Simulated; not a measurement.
All numbers below come from an electronic-structure code, DFT PBE, scalar-relativistic, plane waves, PAW. Cutoff 420 eV, Γ-centred meshes of about 0.25 Å⁻¹ or finer for metals and 0.3 Å⁻¹ for insulators (2π included), Gaussian smearing. Collinear spin where magnetic atoms keep a moment.

This relaxed MnSiO cell comes from a structure search over trial cells. It has ferromagnetic moments up to 2.8 μB.

```
Mn Si O
1.0
     3.00476    0.00000    0.00000
    -1.50238    2.60220    0.00000
     0.00000    0.00000    9.08642
Mn Si O
2 2 2
Direct
  0.00000 0.00000 0.98628
  0.00000 0.00000 0.48628
  0.33333 0.66667 0.16237
  0.66667 0.33333 0.66237
  0.33333 0.66667 0.34539
  0.66667 0.33333 0.84539
```

Task: Is it a true minimum?

Result: As far as tested, yes. The phonons on a 3×3×1 q mesh of the computed 6-atom cell show no imaginary mode. (Phonon run: 12×12×4 k mesh, Gaussian smearing of 0.10 eV.) The optical modes at Γ run from 113 to 805 cm⁻¹. Mn has 3 O at 2.16 Å and 3 Si at 2.36 Å; Si is surrounded by 1 O at 1.66 Å and 3 Mn at 2.36 Å; O is surrounded by 1 Si at 1.66 Å and 3 Mn at 2.16 Å.

No Hubbard U is applied to the 3d shell of Mn. Phonons of metals hang on the k mesh and the smearing.

Wall-clock times, where recorded: PBE cell relaxation (6 atoms), 1.9 min on one thread; PBE phonon run, 19 min on 3 threads. They ran on Intel Xeon at 2.7 GHz. This isn't a like-for-like benchmark. The hosts were shared with other jobs. The program was a development build.
